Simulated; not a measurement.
# Bands of EuS

```xyz
2
Lattice="0.0000 3.2531 3.2531 3.2531 0.0000 3.2531 3.2531 3.2531 0.0000" Properties=species:S:1:pos:R:3 pbc="T T T"
Eu    0.0000    0.0000    0.0000
S     1.6266    1.6266    1.6266
```

Atom numbers follow the list: Eu1, S2.

The structure comes from a relaxation in the same program, started in the zincblende type, and has space group F-43m. Whether it is a known phase or the ground state wasn't checked.

Semilocal functionals without a Hubbard term describe localised f shells poorly; where the shell is localised, the real material differs.

Other magnetic orders may lie lower; this is the state that the run reached.

No spin–orbit coupling, which matters for the heavy atoms here.

These are results of DFT, PBE, all-electron LAPW, scalar-relativistic, not measurements.

Settings: a Γ-centred 9×9×9 k mesh, Fermi–Dirac smearing of 0.05 eV, basis error target 0.5 meV/atom, spin-polarised from start moments Eu1 7 μB, ending with a cell moment of 7.00 μB.

Points in fractions of the reciprocal vectors of this cell: Γ (0, 0, 0), X (-0.5, -0.5, 0), U (-0.375, -0.375, 0.25), K (-0.375, 0, 0.375), L (0, 0, 0.5), W (-0.5, -0.25, 0.25). The path joins them by straight lines in the order Γ–X–U–K–Γ–L–W–X; legs that retrace an earlier one aren't tabulated. Energies are in eV from the top of the valence band.

**Question.** Is there a gap, and where are the band edges?

**Answer.** 0.33 eV, direct at W (-0.5, -0.25, 0.25) (so small a gap may close at points that the mesh and path miss).

**Question.** List the levels between -5 and 3.5 eV at the symmetry points.

**Answer.** 
Γ spin-up: -3.59 (×3), -0.62, -0.11 (×3), -0.10 (×3), 0.52, 2.38 (×2)
Γ spin-down: -3.45 (×3), 0.34, 3.15 (×2)
X spin-up: -4.35, -3.00 (×2), -0.20, -0.14 (×3), -0.13, -0.05 (×2), 0.33, 2.03
X spin-down: -4.20, -2.86 (×2), 1.03, 2.36
U spin-up: -4.04, -3.32, -3.10, -0.19, -0.17, -0.16, -0.13, -0.11, -0.06, -0.05, 0.45, 2.10, 2.71
U spin-down: -3.89, -3.16, -2.96, 1.10, 2.49, 3.34
K spin-up: -4.04, -3.32, -3.10, -0.19, -0.17, -0.16, -0.13, -0.11, -0.06, -0.05, 0.45, 2.10, 2.71
K spin-down: -3.89, -3.16, -2.96, 1.10, 2.49, 3.34
L spin-up: -3.99, -3.34 (×2), -0.19, -0.17 (×3), -0.11, -0.08 (×2), 1.97, 2.66 (×2), 2.99
L spin-down: -3.79, -3.20 (×2), 2.43, 2.93, 3.21 (×2)
W spin-up: -3.79, -3.66, -3.00, -0.19, -0.16 (×2), -0.15, -0.09, -0.07, 0.00, 0.33, 1.78, 3.31
W spin-down: -3.64, -3.51, -2.85, 1.04, 2.24

The run behind this (2 atoms in its input) needed 98 s of wall time on one thread (processor not recorded). Launch command: `dft run input.yaml --threads 1 --pin off --max-ram 3072MiB --backend cpu --events-out ev --progress --plain --runs-dir out`. The program was a development build.
